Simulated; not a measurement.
**CdO: the band gap up the ladder of functionals**

The task here is to estimate one member of a computed series from the others.

The runs shown are made with an electronic-structure code. PAW datasets, plane waves. No spin polarisation. The prototype was imposed, so other structures may be more stable.

## Starting point

The cell was relaxed beforehand with r2SCAN.

Space group P6_3mc (No. 186), hexagonal; a = 3.650 Å, c = 5.635 Å in the conventional setting, 16.25 Å³ an atom. Cd has 4 O at 2.19–2.22 Å; O has 4 Cd at 2.19–2.22 Å.

Structure file:

```cif
data_structure
_symmetry_space_group_name_H-M 'P6_3mc'
_symmetry_Int_Tables_number 186
_cell_length_a 3.6501
_cell_length_b 3.6501
_cell_length_c 5.6350
_cell_angle_alpha 90.000
_cell_angle_beta 90.000
_cell_angle_gamma 120.000
_cell_volume 65.02
loop_
_atom_site_label
_atom_site_type_symbol
_atom_site_symmetry_multiplicity
_atom_site_Wyckoff_symbol
_atom_site_fract_x
_atom_site_fract_y
_atom_site_fract_z
_atom_site_occupancy
Cd1 Cd 2 b 0.33333 0.66667 0.99052 1
O1 O 2 b 0.33333 0.66667 0.38448 1
```

Set-up of the first run:

Input file input.yaml:

```yaml
crystal:
  lattice:
    - [3.6500693579, 0.0, 0.0]
    - [-1.825034679, 3.1610527895, 0.0]
    - [0.0, 0.0, 5.6349871057]
  atoms:
    - { symbol: Cd, position: [0.3333333333, 0.6666666667, -0.0094810667] }
    - { symbol: Cd, position: [0.6666666667, 0.3333333333, 0.4905189333] }
    - { symbol: O, position: [0.3333333333, 0.6666666667, 0.3844810667] }
    - { symbol: O, position: [0.6666666667, 0.3333333333, 0.8844810667] }
kpoints:
  mp_grid: { grid: [12, 12, 4] }
  band_path:
    path:
      - [[0.0, 0.0, 0.0], [0.5, 2.702837666162e-17, -2.845533124503e-34], [0.3333333333333, 0.3333333333333, -1.897022083002e-34], [0.0, 0.0, 0.0], [8.131325118901e-52, -4.06566255945e-52, 0.5], [0.5, 2.702837666162e-17, 0.5], [0.3333333333333, 0.3333333333333, 0.5], [8.131325118901e-52, -4.06566255945e-52, 0.5]]
      - [[0.5, 2.702837666162e-17, 0.5], [0.5, 2.702837666162e-17, -2.845533124503e-34]]
      - [[0.3333333333333, 0.3333333333333, 0.5], [0.3333333333333, 0.3333333333333, -1.897022083002e-34]]
    npoints: 10
hamiltonian:
  xc: pbe
scf:
  occupations: { method: fermi_dirac, width: 0.02 }
  n_extra_bands: 5
output:
  forces: true
  stress: true
  eigenvalues: true
```

Command:

```console
> dft run input.yaml --threads 4 --pin off --max-ram 7372MiB --backend cpu --events-out ev --progress --plain --runs-dir out
```

Among the steps run: PBE band path; r2SCAN; HSE06; Single point with PBE+SOC; Single point with PBE0; Single point with LDA; Single point with HSE06+SOC.

One of the session's tables, all rows but one given; the rest of the session is left out.

```
    level  gap (eV)
      PBE      0.00
   r2SCAN      0.18
    HSE06         ?
  PBE+SOC      0.05
      LDA      0.00
HSE06+SOC      1.10
```

Estimate the missing values for HSE06.

The run gave: gap (eV): 1.12. In the column «gap (eV)» it is the highest.

Meshes: PBE 12×12×4, r2SCAN 12×12×4, HSE06 6×6×4, PBE+SOC 12×12×4, LDA 12×12×4, HSE06+SOC 6×6×4

Caveats from the session: Warnings in the runs' records: stress exchange threshold loose, stress scf threshold loose, little group invariance lost.

Timing: 7 timed runs behind this (inputs of 4 atoms) needed 2.2 s to 2.7 min of wall time each (median 11 s), on 4 threads of Intel Xeon Platinum 8488C (Sapphire Rapids). Among them: LDA single point, 2.2 s; PBE band structure, 3.1 s; r2SCAN single point, 4.2 s; HSE06 single point, 36 s; PBE0 single point, 41 s. This isn't a like-for-like benchmark. The hosts were shared with other jobs. The program was a development build.
